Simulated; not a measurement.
Method: DFT PBE, scalar-relativistic, plane waves, PAW. All cells share a 420 eV cutoff and Γ-centred k meshes spaced at most about 0.3 Å⁻¹ (2π included). No spin polarisation in the final relaxations.

All energies are static (0 K, no zero-point motion).

Two relaxed structures of Li2O:

A.

```
Li O
1.0
     8.05158    0.00000    0.00000
     0.00000    8.05158    0.00000
     0.00000    0.00000    7.80308
Li O
16 8
Direct
  0.13787 0.36213 0.75000
  0.31554 0.64319 0.96172
  0.00000 0.50000 0.02186
  0.35681 0.31554 0.03828
  0.00000 0.50000 0.47814
  0.85681 0.18446 0.53828
  0.18446 0.14319 0.46172
  0.86213 0.63787 0.75000
  0.81554 0.85681 0.46172
  0.14319 0.81554 0.53828
  0.64319 0.68446 0.03828
  0.36213 0.86213 0.25000
  0.50000 0.00000 0.97814
  0.68446 0.35681 0.96172
  0.50000 0.00000 0.52186
  0.63787 0.13787 0.25000
  0.20394 0.45118 0.95043
  0.04882 0.29606 0.54957
  0.95118 0.70394 0.54957
  0.45118 0.79606 0.04957
  0.79606 0.54882 0.95043
  0.70394 0.04882 0.45043
  0.29606 0.95118 0.45043
  0.54882 0.20394 0.04957
```

B.

```
Li O
1.0
     0.00000    4.11725    4.11725
     4.11725    0.00000    4.11725
     4.11725    4.11725    0.00000
Li O
4 2
Direct
  0.62500 0.12500 0.62500
  0.62500 0.62500 0.12500
  0.62500 0.62500 0.62500
  0.12500 0.62500 0.62500
  0.75000 0.75000 0.75000
  0.50000 0.50000 0.50000
```

Problem. Which form is favoured at zero pressure, and by what margin per atom?

Solution. B is lower, by 39 meV/atom. A has space group P-4n2 (No. 118), 21.1 Å³/atom and a gap of 2.47 eV on its mesh; B has the anti-beta-cristobalite type, space group Fd-3m (No. 227), 23.3 Å³/atom and a gap of 2.69 eV. Counting O atoms around Li (those within 1.25 times the shortest such distance or 1.15 times the sum of covalent radii), A and B both have Li 2. The lower one is the more open, so pressure narrows the difference. Both come from invented guesses. The part of the Crystallography Open Database at hand lists Li2O in space groups No. 166, 225; no cell shown has one of them.

Kohn–Sham gaps at this level usually fall short of measured ones. Cells relaxed within their symmetry can be saddle points.

Time and hardware: of two of the runs behind this (PBE cell relaxation; inputs of 6 to 24 atoms), the shorter needed 7.2 s of wall time and the longer 5 min, on one thread of Arm Neoverse V1. Launch command: `dft run input.yaml --threads 1 --pin off --max-ram 2560MiB --backend cpu --events-out ev --progress --plain --runs-dir out`. The hosts were shared with other jobs. The program was a development build.
